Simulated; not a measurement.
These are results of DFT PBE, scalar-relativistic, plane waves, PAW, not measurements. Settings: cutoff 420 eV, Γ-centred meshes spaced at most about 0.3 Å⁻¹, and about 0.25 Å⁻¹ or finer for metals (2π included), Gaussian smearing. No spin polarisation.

These are static total energies at zero pressure.

Compare these two cells of HfH₂F₂, each relaxed at this level.

1.

Space group Immm (No. 71). a = 2.772 Å, b = 8.351 Å, c = 9.400 Å, α = 90.00°, β = 90.00°, γ = 90.00°
```
atom  site  symmetry       x       y       z
  Hf    2a       mmm  0.0000  0.0000  0.0000
   H    4i       mm2  0.5000  0.5000  0.9601
   F    4j       mm2  0.0000  0.5000  0.6719
```

2.

Space group Cmmm (No. 65). a = 4.507 Å, b = 6.105 Å, c = 3.640 Å, α = 90.00°, β = 90.00°, γ = 90.00°
```
atom  site  symmetry       x       y       z
  Hf    2a       mmm  0.0000  0.0000  0.0000
   H    4i       m2m  0.5000  0.8249  0.0000
   F    4h       2mm  0.2425  0.0000  0.5000
```

Question: Which would you expect to be lower, and how large is the difference?

Answer: Cell 2 is lower, by 0.32 eV/atom. Cell 1 has space group Immm (No. 71), 21.8 Å³/atom and no gap on its mesh; cell 2 has space group Cmmm (No. 65), 10.0 Å³/atom and no gap. Counting F or H atoms around Hf (for each partner element, those within 1.25 times its shortest distance or 1.15 times the sum of covalent radii, where it is the nearest in units of that sum or under 1.3), cell 1 has Hf 4 and cell 2 has Hf 6. Cell 1 holds H–H pairs as short as in free H₂ molecules (shortest 0.75 Å); in cell 2 the shortest H–H distance is 2.14 Å. In cell 1, Hf has 4 F at 2.13 Å and 2 Hf at 2.77 Å; H has 1 H at 0.75 Å; F has 2 Hf at 2.13 Å. In cell 2, Hf has 2 H at 1.98 Å, 4 F at 2.12 Å and 4 H at 2.49 Å; around H lie 1 Hf at 1.98 Å, 1 H at 2.14 Å, 4 F at 2.41 Å, 2 H at 2.43 Å and 2 Hf at 2.49 Å; F is surrounded by 2 Hf at 2.12 Å, 1 F at 2.19 Å, 1 F at 2.32 Å and 4 H at 2.41 Å. Both come from invented guesses.

Weakly bound directions are ill-defined at this level, which has no dispersion term (Immm), and this can change margins and order among such cells. These runs have no spin–orbit coupling, which can matter for Hf. With hydrogen, zero-point motion can shift such differences by 10 meV/atom or more. Cells relaxed within their symmetry can be saddle points.
